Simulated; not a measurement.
Polymorphs of Ge3Br4

Method: DFT PBE, scalar-relativistic, plane waves, PAW. All cells share a 420 eV cutoff and Γ-centred k meshes spaced at most about 0.3 Å⁻¹ (about 0.25 or finer for metals, 2π included). No spin polarisation.

Formation energies are uncorrected and refer to the elements' standard structures at the same level. The references include crystalline Br.

Temperature and zero-point effects are left out. Only the structures computed here compete, so a lower one can exist. For metals, differences of a few meV/atom aren't resolved. Weakly bound directions are ill-defined at this level, which has no dispersion term (P-3m1, R-3m, I4/mcm), and this can change margins and order among such cells. Kohn–Sham gaps at this level usually fall short of measured ones. The reference form of Br is held partly by dispersion forces, which this level lacks.

Invented guesses were relaxed alike, and ends that match in structure were merged. ΔE counts from the first row. Coordination counts Br atoms around Ge (those within 1.25 times the shortest such distance or 1.15 times the sum of covalent radii; the shortest distance is added where it is long for a bond; a slash parts the counts of unlike sites). The ends were matched against large subsets of the Crystallography Open Database and the Materials Project, so a missing match doesn't prove that a structure is unreported.

| # | reached from | type and space group | atoms | Å³/atom | coordination | ΔE (meV/atom) | gap on mesh (eV) | in databases |
| --- | --- | --- | --- | --- | --- | --- | --- | --- |
| 1 | a cell proposed by chemical analogy | P-3m1 (No. 164) | 7 | 34.7 | Ge 1/6 from 2.9 Å | 0 | 0.00 | no match |
| 2 | a cell proposed by chemical analogy | R-3m (No. 166) | 7 | 34.7 | Ge 1/6 from 2.9 Å | 0 | 0.00 | no match |
| 3 | a cell proposed by chemical analogy | I4/mcm (No. 140) | 14 | 44.4 | Ge 2/8 from 4.1 Å | 69 | 0.62 | no match |

The first two are tied within the noise. The first: Space group P-3m1 (No. 164), trigonal, a = 4.176 Å, c = 16.083 Å. Ge on a site of symmetry 3m is surrounded by 1 Br at 2.34 Å and 3 Ge at 2.51 Å; Ge on a site of symmetry -3m has 6 Br at 2.87 Å; Br on its first site is surrounded by 1 Ge at 2.34 Å; Br on its second site has 3 Ge at 2.87 Å. Its energy over the elements is −0.47 eV/atom. A negative formation energy is needed for stability but isn't enough: competing phases decide. An observed structure of this formula, if there is one, may be missing.

```
Ge Br
1.0
     4.17551    0.00000    0.00000
    -2.08775    3.61610    0.00000
     0.00000    0.00000   16.08306
Ge Br
3 4
Direct
  0.66667 0.33333 0.97799
  0.33333 0.66667 0.02201
  0.00000 0.00000 0.50000
  0.66667 0.33333 0.83242
  0.33333 0.66667 0.16759
  0.33333 0.66667 0.59658
  0.66667 0.33333 0.40342
```

The second: Space group R-3m (No. 166), trigonal, a = 4.175 Å, c = 48.282 Å. Ge on a site of symmetry 3m is surrounded by 1 Br at 2.34 Å and 3 Ge at 2.51 Å; Ge on a site of symmetry -3m has 6 Br at 2.87 Å; Br on its first site is surrounded by 1 Ge at 2.34 Å; Br on its second site is surrounded by 3 Ge at 2.87 Å. Counting Br atoms around Ge, the first and the second both have Ge 1/6 from 2.9 Å. The first and the second both hold Ge–Ge nets. Cells relaxed within their symmetry can be saddle points.
